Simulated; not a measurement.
Level of theory: DFT PBE, scalar-relativistic, plane waves, PAW. Cutoff 420 eV, Γ-centred meshes of about 0.25 Å⁻¹ or finer for metals and 0.3 Å⁻¹ for insulators (2π included), Gaussian smearing. No spin polarisation.

Temperature and zero-point effects are left out.

Two relaxed structures of MoW4:

A.

```cif
data_structure
_symmetry_space_group_name_H-M 'Fmmm'
_symmetry_Int_Tables_number 69
_cell_length_a 3.1795
_cell_length_b 4.4906
_cell_length_c 22.5019
_cell_angle_alpha 90.000
_cell_angle_beta 90.000
_cell_angle_gamma 90.000
_cell_volume 321.28
loop_
_atom_site_label
_atom_site_type_symbol
_atom_site_symmetry_multiplicity
_atom_site_Wyckoff_symbol
_atom_site_fract_x
_atom_site_fract_y
_atom_site_fract_z
_atom_site_occupancy
Mo1 Mo 4 a 0.00000 0.00000 0.00000 1
W1 W 8 i 0.50000 0.00000 0.30017 1
W2 W 8 i 0.50000 0.00000 0.09971 1
```

B.

```cif
data_structure
_symmetry_space_group_name_H-M 'R-3m:H'
_symmetry_Int_Tables_number 166
_cell_length_a 4.4967
_cell_length_b 4.4967
_cell_length_c 13.7654
_cell_angle_alpha 90.000
_cell_angle_beta 90.000
_cell_angle_gamma 120.000
_cell_volume 241.05
loop_
_atom_site_label
_atom_site_type_symbol
_atom_site_symmetry_multiplicity
_atom_site_Wyckoff_symbol
_atom_site_fract_x
_atom_site_fract_y
_atom_site_fract_z
_atom_site_occupancy
Mo1 Mo 3 a 0.00000 0.00000 0.00000 1
W1 W 6 c 0.66667 0.33333 0.73322 1
W2 W 6 c 0.33333 0.66667 0.86660 1
```

Question: Which arrangement of the elements on these sites is preferred, and by what margin?

Answer: They are level within the accuracy (under 1 meV/atom apart). The two share one framework of sites and differ in which element sits where. A has Mo and W ordered on bcc sites, space group Fmmm (No. 69), 16.1 Å³/atom and no gap on its mesh; B has Mo and W ordered on bcc sites, space group R-3m (No. 166), 16.1 Å³/atom and no gap. Counting all near atoms (those within 1.25 times the shortest distance at each site; a plus sign parts nearer from farther groups), A and B both have Mo 8+6, W 8+6. In A, Mo has 4 W at 2.75 Å, 4 Mo at 2.75 Å, 4 W at 3.17 Å and 2 Mo at 3.18 Å; W on its first site is surrounded by 8 W at 2.75–2.76 Å and 6 W at 3.18 Å; W on its second site is surrounded by 2 Mo at 2.75 Å, 6 W at 2.75–2.76 Å, 2 Mo at 3.17 Å and 4 W at 3.18 Å. In B, around Mo lie 8 W at 2.75 Å and 6 W at 3.18 Å; around W on its first site lie 5 W at 2.75–2.76 Å, 3 Mo at 2.75 Å and 6 W at 3.18 Å; W on its second site is surrounded by 1 Mo at 2.75 Å, 7 W at 2.75 Å, 3 W at 3.18 Å and 3 Mo at 3.18 Å. Both come from trial cells of a structure search.

For metals, differences of a few meV/atom aren't resolved. Spin–orbit coupling, which can matter for W, is left out. Trial moments fell under 0.15 μB along the way in Fmmm and R-3m; another start might hold them. Cells relaxed within their symmetry can be saddle points.

Wall-clock times with 5 atoms in the input, where recorded: PBE single point (2 runs), 25 to 32 s each; PBE cell relaxation (2 runs), 3.5 to 5.3 min each. They ran on one thread of AMD EPYC 7R43 (Zen 3). Launch command: `dft run input.yaml --threads 1 --pin off --max-ram 2560MiB --backend cpu --events-out ev --progress --plain --runs-dir out`. Each time covers all that its run computed. The hosts were shared, and the program was a development build.
